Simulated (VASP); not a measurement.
**ZnSe (wurtzite): one PBE single-point calculation in two programs**

```yaml
crystal:
  lattice:
    - [3.99978, 0.00000, 0.00000]
    - [-1.99989, 3.46391, 0.00000]
    - [0.00000, 0.00000, 6.56950]
  atoms:
    - { symbol: Zn, position: [0.33333, 0.66667, 0.00047] }
    - { symbol: Zn, position: [0.66667, 0.33333, 0.50047] }
    - { symbol: Se, position: [0.33333, 0.66667, 0.37453] }
    - { symbol: Se, position: [0.66667, 0.33333, 0.87453] }
```

Datasets and cutoffs are each program's own. VASP's cell holds 36 valence electrons and the unnamed code's 56. The unnamed code's stress includes a Pulay correction; VASP's doesn't. The unnamed code solved a whole band path, VASP its corner points and band edges.

Cutoffs: 520 eV in VASP, 420 eV in the unnamed code. k meshes: 12×12×4 and 12×12×4.

|  | VASP | unnamed code |
| --- | --- | --- |
| gap between bands v and c | 1.34 eV | 1.33 eV |
| least direct gap | 1.34 eV | 1.33 eV |
| pressure | 2.4 GPa | 2.2 GPa |

Band v is the last that the valence electrons fill when counted band by band, and c is the next. Levels in eV from the top of v, the unnamed code:

```csv
point,v−1,v,c,c+1
Γ,0.00,0.00,1.33,2.35
M,-1.71,-0.89,3.10,3.57
K,-2.33,-2.11,3.89,5.44
A,-0.48,-0.48,2.81,2.81
L,-1.60,-1.60,2.92,2.92
H,-1.34,-1.34,3.77,3.77
```

VASP:

```
point    v−1      v     c   c+1
    Γ   0.00   0.00  1.34  2.34
    M  -1.71  -0.89  3.09  3.56
    K  -2.33  -2.11  3.88  5.45
    A  -0.48  -0.48  2.81  2.81
    L  -1.60  -1.60  2.91  2.91
    H  -1.34  -1.34  3.77  3.77
```

Cost: the PBE single point behind this (4 atoms in its input) took 2.1 min of wall time on one MPI rank of Intel Xeon Platinum 8488C. Launch command: `mpirun -np 1 vasp_std`. The host was shared with other jobs.
